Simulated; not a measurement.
A generator proposed this cell of BaMgF4.

```cif
data_structure
_symmetry_space_group_name_H-M 'P 1'
_symmetry_Int_Tables_number 1
_cell_length_a 3.6312
_cell_length_b 3.6312
_cell_length_c 7.1915
_cell_angle_alpha 90.000
_cell_angle_beta 90.000
_cell_angle_gamma 120.000
_cell_volume 82.12
loop_
_atom_site_label
_atom_site_type_symbol
_atom_site_fract_x
_atom_site_fract_y
_atom_site_fract_z
_atom_site_occupancy
Ba1 Ba 0.00000 0.00000 0.50000 1
Mg1 Mg 0.00000 0.00000 0.00000 1
F1 F 0.33333 0.66667 0.75316 1
F2 F 0.33333 0.66667 0.24684 1
F3 F 0.66667 0.33333 0.75316 1
F4 F 0.66667 0.33333 0.24684 1
```

The calculation used DFT PBE, scalar-relativistic, plane waves, PAW. Plane waves to 420 eV, a k mesh through Γ of 6×6×4 on the computed 6-atom cell and Gaussian smearing (0.10 eV); no spin polarisation.

The zero of energy is the elements' standard structures at the same level (F₂ as a molecule); no fitted shifts are applied.

Question: What does a single point on this coarse mesh give?

Answer: The pressure is 10.2 GPa (the mean over three directions, positive in compression), the largest force is 0.86 eV/Å, and the energy is −2.19 eV/atom against the elements. The shortest distance is 2.10 Å.

Question: How much does it gain on relaxing, and where does it end?

Answer: Relaxing gains about 0.49 eV/atom in 12 ionic steps and ends at −2.672 eV/atom on the finer mesh. The symmetry stays P6/mmm (No. 191). The volume per atom grows by 0.7 %, from 13.7 to 13.8 Å³. The shortest distance goes from 2.10 Å (F–F) to 2.28 Å (F–F). The ratio c/a of the conventional cell changes by a factor of 0.78. Conventional cell: a = 3.954 Å, c = 6.107 Å. Ba is surrounded by 12 F at 2.83 Å and 2 Mg at 3.05 Å; Mg is surrounded by 12 F at 2.67 Å and 2 Ba at 3.05 Å; F is surrounded by 3 F at 2.28 Å, 3 Mg at 2.67 Å, 1 F at 2.75 Å and 3 Ba at 2.83 Å.

The last run used a 9×9×4 mesh (in the run's order of axes) for its 6-atom cell and Gaussian smearing of 0.02 eV. The relaxation can't lower the symmetry of the start. A structure relaxed within its symmetry needn't be a true minimum.

Wall times with 6 atoms in the input, where recorded: PBE single point, 2.6 s; PBE cell relaxation (2 runs), 11 to 30 s each. They ran on one thread of Arm Neoverse V2. Launch command: `dft run input.yaml --threads 1 --pin off --max-ram 2048MiB --backend cpu --events-out ev --progress --plain --runs-dir out`. The times give a sense of scale, and aren't a controlled comparison. The hosts were shared, so the times are rough. The program was a development build.
